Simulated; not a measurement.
# Charge transition levels of N started on an O site next to an O vacancy in rutile TiO2

Supercell of 71 atoms (a = 9.183 Å, b = 9.183 Å, c = 8.817 Å, α = 90.00°, β = 90.00°, γ = 90.00°), the single k point (¼, ¼, ¼) without its symmetry partners, the program with PAW and plane waves, without spin–orbit coupling. Each charge state was relaxed with PBEsol; where several starts ran, each row takes the lowest. The valence top and gap of the host come from its small cell on a dense mesh, with the band extrema sought between the mesh points, lined up by the mean potential. Energies hold the monopole and alignment terms (assumed dielectric constant 100) and put the Fermi level at the host's valence top.

PBEsol (host gap 1.87 eV):

```csv
charge,energy less that of q = +2 (eV),moment (μB),nearest atoms to the placed atom or the middle of the vacant sites (Å)
+2,0.000,1.0,"Ti 1.93, Ti 1.93, Ti 2.02, O 2.68, O 2.68, O 2.68"
+1,0.282,0.0,"Ti 1.88, Ti 1.88, Ti 1.88, O 2.72, O 2.72, O 2.72"
0*,2.337,1.0,"Ti 1.88, Ti 1.88, Ti 1.88, O 2.72, O 2.72, O 2.72"
−1*,4.469,0.0 (absolute 2.1),"Ti 1.88, Ti 1.89, Ti 1.89, O 2.72, O 2.72, O 2.72"
```

Q: Where do the PBEsol transition levels lie? A level (q/q′) is [E(q′) − E(q)]/(q − q′).

A: Among the charges computed, from the valence top: (+2/+1) at 0.28 eV; (+1/0) at 2.05 eV (with a starred state), above the gap; (0/−1) at 2.13 eV (with a starred state), above the gap.

* the charge sits partly or wholly in a band of the host, so this cell can't place a level with this state, and a match or miss with it says little.

A level within a few tenths of an eV of an edge may be shallow, or near the edge only because that functional's gap is too small. A cell of this size at one k point can't place a shallow carrier.

Semilocal functionals tend to spread a hole or an electron that a hybrid traps.

Each state relaxed from few starts and may have missed a lower structure; the structure can change with the charge, also beyond the atoms listed.

The alignment term reaches 0.33 eV here, and the levels are uncertain by a good part of that.

By PBEsol the host's top filled band at this k point lies 0.16 eV below the valence top and its lowest empty band 0.14 eV above the conduction edge. A charge in those bands shifts the levels by as much, and the point-charge term doesn't apply to it.

A level outside the gap means that one of its two charge states isn't stable for a Fermi level in the gap, in this cell.

The one level inside the gap, (+2/+1), lies low in it and fits a N 2p hole state. Nitrogen's 2p orbitals are higher in energy than oxygen's because its nuclear charge is smaller, so a nitrogen acceptor state is expected above the O 2p valence band. Electron counting explains the spins: the vacancy leaves two electrons, and nitrogen needs one of them to become N³⁻. The +1 state is therefore the compensated closed shell, while +2 has one unpaired hole.

Filling that hole shortens the Ti–N contacts from 1.93–2.02 Å to 1.88 Å, as expected from stronger attraction between Ti⁴⁺ and the more negative nitrogen. Further electrons barely change these distances, which suggests that they enter Ti 3d states rather than nitrogen orbitals. Whether they would settle as Ti³⁺ polarons, familiar from reduced rutile, remains open. The levels also don't show whether nitrogen and the vacancy bind, since that needs the energies of the separated defects.

Wall time of the runs, where recorded: PBEsol single point (5 runs, 2 to 72 atoms), 1.5 to 23 s each on 7 to 8 threads, plus one NVIDIA GB300 GPU for 2 of the runs; PBEsol relaxation (4 runs, 71 atoms), 9.4 to 20 s each on one NVIDIA GB200 GPU, with 8 threads. They ran on 7 to 8 threads of Arm Neoverse V2 (where recorded), plus one NVIDIA GB200 or GB300 GPU for 6 of the runs. The times give a sense of scale, and aren't a controlled comparison. Some machines were shared, so the times are rough. The program was a development build.
